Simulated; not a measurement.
All numbers below come from DFT PBE, scalar-relativistic, plane waves, PAW. All cells share a 420 eV cutoff and Γ-centred k meshes spaced at most about 0.3 Å⁻¹ (about 0.25 or finer for metals, 2π included). Cells run with spin keep no moment; the others have no spin polarisation.

These are static total energies at zero pressure.

**Question.** Which of these relaxed structures of InCu₃O₃ is the lowest in energy?
A. Space group P6_3/mcm (No. 193), hexagonal, a = 5.983 Å, c = 5.777 Å. Around In lie 6 O at 2.26 Å, 2 In at 2.89 Å and 6 Cu at 2.99 Å; around Cu lie 2 O at 1.91 Å, 6 Cu at 2.89–2.99 Å, 4 O at 2.98 Å and 2 In at 2.99 Å; around O lie 2 Cu at 1.91 Å and 2 In at 2.26 Å.
B. Space group P-6m2 (No. 187), hexagonal, a = 3.353 Å, c = 9.937 Å. In has 6 O at 2.30 Å; around Cu on a site of symmetry 3m lie 2 O at 1.83–1.90 Å; Cu on a site of symmetry -6m2 has 3 O at 1.94 Å; O on a site of symmetry 3m has 1 Cu at 1.83 Å and 3 In at 2.30 Å; 1 more site not described.
C. Space group P4mm (No. 99), tetragonal, a = 3.988 Å, c = 5.798 Å. In is surrounded by 5 O at 2.16–2.19 Å; Cu on a site of symmetry 2mm is surrounded by 2 O at 2.04 Å and 1 O at 2.32 Å; Cu on a site of symmetry 4mm has 4 O at 2.06 Å; around O on a site of symmetry 2mm lie 2 Cu at 2.06 Å, 2 In at 2.16 Å and 1 Cu at 2.32 Å; 1 more site not described.
D. Space group R-3c (No. 167), trigonal, a = 6.395 Å, c = 15.178 Å. In has 6 O at 2.31 Å; Cu has 2 O at 1.88 Å; around O lie 2 Cu at 1.88 Å and 2 In at 2.31 Å.

**Answer.** D. The next of these, B, lies 12 meV/atom higher. Counting O atoms around Cu and In (those within 1.25 times the shortest such distance or 1.15 times the sum of covalent radii, 1.27 where that leaves under three; a plus sign parts nearer from farther groups; a slash parts the counts of unlike sites): D has In 6, Cu 2; B has In 6, Cu 2/3; C has In 5, Cu 2+1/4; A has In 6, Cu 2. All come from invented guesses.

The k mesh leaves some 4 meV/atom of noise in the energy of each metallic cell. A magnetic state wasn't ruled out in cells without spin, among them P6_3/mcm. No Hubbard U is applied to the 3d shell of Cu. Cells relaxed within their symmetry can be saddle points. Some structure types and database cells were kept out of the candidates from the start, so a known form may be missing.
